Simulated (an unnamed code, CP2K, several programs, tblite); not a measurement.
Energy against volume for AlBSb₂, ordered on the zincblende lattice (I-42d) with 8 atoms a cell, at fixed shape and fractional coordinates, computed by several methods (PBE and r2SCAN, where shown, with plane waves in the unnamed code); the cell shown is that of r2SCAN. With free coordinates or axes held, a curve is too stiff, and on another method's shape its minimum isn't the method's own volume. The symmetry is I-42d (No. 122, tetragonal); a = 5.783 Å, c = 11.158 Å in the conventional setting, 23.32 Å³ an atom. B has 4 Sb at 2.32 Å; Sb has 2 B at 2.32 Å and 2 Al at 2.66 Å; Al has 4 Sb at 2.66 Å. No spin polarisation. The prototype was imposed, so other structures may be more stable. Energies count from each curve's lowest point; fits are third-order Birch-Murnaghan.

```cif
data_structure
_symmetry_space_group_name_H-M 'I-42d'
_symmetry_Int_Tables_number 122
_cell_length_a 5.7827
_cell_length_b 5.7827
_cell_length_c 11.1575
_cell_angle_alpha 90.000
_cell_angle_beta 90.000
_cell_angle_gamma 90.000
_cell_volume 373.11
loop_
_atom_site_label
_atom_site_type_symbol
_atom_site_symmetry_multiplicity
_atom_site_Wyckoff_symbol
_atom_site_fract_x
_atom_site_fract_y
_atom_site_fract_z
_atom_site_occupancy
B1 B 4 a 0.00000 0.00000 0.00000 1
Sb1 Sb 8 d 0.19942 0.25000 0.12500 1
Al1 Al 4 b 0.50000 0.50000 0.00000 1
```

PBE/SZV (CP2K), on the shape of the cell shown:

| V (Å³/atom) | E (meV/atom) |
| --- | --- |
| 20.521 | 152.47 |
| 21.920 | 46.99 |
| 23.319 | 1.44 |
| 24.718 | 0.00 |
| 26.117 | 31.02 |

V₀ = 24.06 Å³ an atom and B₀ = 73 GPa.

GFN1-xTB (tblite), on the shape of the cell shown, as a cluster of 64 atoms at the zone centre:
```
V (Å³/atom)  E (meV/atom)
     20.521          0.00
     21.920         19.21
     23.319         77.25
     24.718        160.26
     26.117        260.99
```
This method gives a far smaller gap than DFT in a full basis, or none.
The lowest point is an end point, so the minimum isn't bracketed.

light PBE (260 eV, its own mesh), on the shape of the cell shown:
```
V (Å³/atom)  E (meV/atom)
     21.454         46.40
     22.386         39.00
     23.319          8.87
     24.252          0.00
     25.185         22.66
     26.117         54.90
```
The points scatter about a smooth fit, as a low cutoff and a light mesh can make them, so no fit is quoted.

r2SCAN, on the shape of its own relaxed cell:
```
V (Å³/atom)  E (meV/atom)
     21.920         21.79
     22.620          5.15
     23.319          0.00
     24.019          4.64
     24.718         17.60
```
V₀ = 23.32 Å³ an atom and B₀ = 74 GPa.

Question: PBE/DZVP (CP2K), on the shape of the cell shown, gives
```
V (Å³/atom)  E (meV/atom)
     20.521        130.11
     21.920         37.83
     23.319          0.00
     24.718          1.90
     26.117         32.72
```
What equilibrium volume and bulk modulus follow?

Answer: V₀ = 23.92 Å³ an atom and B₀ = 67 GPa.

No spin-orbit coupling is included; it can move band edges with weight on the heavy atoms by tenths of an eV.

Wall times, where recorded: PBE single point in the unnamed code (6 runs, 8 atoms), 0.66 to 1.8 s each on 2 threads; r2SCAN single point in the unnamed code (5 runs, 8 atoms), 19 to 22 s each on 2 threads. They ran on Arm Neoverse V2. The hosts were shared with other jobs. The unnamed code was a development build.
